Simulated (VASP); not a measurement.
# Zr: equation of state in the RPA

Zr, Im-3m (no. 229), 1 atom in the cell. PBE, RPA total energies; PAW potentials Zr_sv_GW (PBE set).

k mesh of the exchange step: 6 × 6 × 6; Volumes (share of the given one): 0.92, 0.96, 1, 1.04, 1.08.

## Input

INCAR.step1:
```
ISMEAR = 0
SIGMA = 0.1
EDIFF = 1E-8
PREC = Accurate
LASPH = True
LREAL = False
LCHARG = False
ENCUT = 400
GGA = PE
LWAVE = True
ALGO = Normal
KPAR = 8
```

INCAR.step2:
```
ISMEAR = 0
SIGMA = 0.1
EDIFF = 1E-8
PREC = Accurate
LASPH = True
LREAL = False
LCHARG = False
ENCUT = 400
GGA = PE
ALGO = Eigenval
NELM = 1
LWAVE = False
PRECFOCK = Fast
LHFCALC = True
AEXX = 1.0
ALDAC = 0.0
AGGAC = 0.0
KPAR = 8
```

INCAR.step3:
```
ISMEAR = 0
SIGMA = 0.1
EDIFF = 1E-8
PREC = Accurate
LASPH = True
LREAL = False
LCHARG = False
ENCUT = 400
GGA = PE
ALGO = ACFDT
NOMEGA = 16
LWAVE = False
PRECFOCK = Fast
ESF_SPLINES = True
```

KPOINTS:
```
k-points
0
Gamma
  6 6 6
```

POSCAR.step1:
```
Zr
1.0
   -1.7603857755      1.7603857755      1.7603857755
    1.7603857755     -1.7603857755      1.7603857755
    1.7603857755      1.7603857755     -1.7603857755
Zr
1
Direct
    0.0000000000      0.0000000000      0.0000000000
```

POSCAR.step4:
```
Zr
1.0
   -1.7855375418      1.7855375418      1.7855375418
    1.7855375418     -1.7855375418      1.7855375418
    1.7855375418      1.7855375418     -1.7855375418
Zr
1
Direct
    0.0000000000      0.0000000000      0.0000000000
```

POSCAR.step7:
```
Zr
1.0
   -1.8100000000      1.8100000000      1.8100000000
    1.8100000000     -1.8100000000      1.8100000000
    1.8100000000      1.8100000000     -1.8100000000
Zr
1
Direct
    0.0000000000      0.0000000000      0.0000000000
```

POSCAR.step10:
```
Zr
1.0
   -1.8338185209      1.8338185209      1.8338185209
    1.8338185209     -1.8338185209      1.8338185209
    1.8338185209      1.8338185209     -1.8338185209
Zr
1
Direct
    0.0000000000      0.0000000000      0.0000000000
```

POSCAR.step13:
```
Zr
1.0
   -1.8570338781      1.8570338781      1.8570338781
    1.8570338781     -1.8570338781      1.8570338781
    1.8570338781      1.8570338781     -1.8570338781
Zr
1
Direct
    0.0000000000      0.0000000000      0.0000000000
```

Commands (each step's output is kept before the next begins):
```
cat potpaw_PBE.64/Zr_sv_GW/POTCAR > POTCAR
cp INCAR.step1 INCAR
cp POSCAR.step1 POSCAR
mpirun -np 8 vasp_std > vasp.out
cp INCAR.step2 INCAR
mpirun -np 8 vasp_std > vasp.out
rm WAVECAR CHG
cp INCAR.step3 INCAR
mpirun -np 8 vasp_std > vasp.out
rm WAVECAR CHG
cp INCAR.step1 INCAR
cp POSCAR.step4 POSCAR
mpirun -np 8 vasp_std > vasp.out
cp INCAR.step2 INCAR
mpirun -np 8 vasp_std > vasp.out
rm WAVECAR CHG
cp INCAR.step3 INCAR
mpirun -np 8 vasp_std > vasp.out
rm WAVECAR CHG
cp INCAR.step1 INCAR
cp POSCAR.step7 POSCAR
mpirun -np 8 vasp_std > vasp.out
cp INCAR.step2 INCAR
mpirun -np 8 vasp_std > vasp.out
rm WAVECAR CHG
cp INCAR.step3 INCAR
mpirun -np 8 vasp_std > vasp.out
rm WAVECAR CHG
cp INCAR.step1 INCAR
cp POSCAR.step10 POSCAR
mpirun -np 8 vasp_std > vasp.out
cp INCAR.step2 INCAR
mpirun -np 8 vasp_std > vasp.out
rm WAVECAR CHG
cp INCAR.step3 INCAR
mpirun -np 8 vasp_std > vasp.out
rm WAVECAR CHG
cp INCAR.step1 INCAR
cp POSCAR.step13 POSCAR
mpirun -np 8 vasp_std > vasp.out
cp INCAR.step2 INCAR
mpirun -np 8 vasp_std > vasp.out
rm WAVECAR CHG
cp INCAR.step3 INCAR
mpirun -np 8 vasp_std > vasp.out
```

## Result

- RPA volume at rest (Å³/atom): 22.41
- RPA bulk modulus (GPa): 84
- PBE volume at rest (Å³/atom): 22.64
- PBE bulk modulus (GPa): 93
- Exact exchange without correlation: volume at rest (Å³/atom): 26.72
- Exact exchange without correlation: bulk modulus (GPa): 48

Energy against volume (meV/atom, each curve from its lowest point):

| Volume (Å³/atom) | PBE | Exact exchange, no correlation | RPA total |
|---|---|---|---|
| 21.82 | 8.9 | 159.2 | 2.5 |
| 22.77 | 0 | 96.4 | 0 |
| 23.72 | 13.5 | 50.6 | 17.4 |
| 24.67 | 44.9 | 18.4 | 53.9 |
| 25.62 | 90.6 | 0 | 106.4 |

Limits: The exact-exchange minimum lies beyond the computed volumes, so it's extrapolated.

VASP 6.6.1 took 2575 s on 8 cores (AMD EPYC 7R13 (Zen 3)), a shared host.
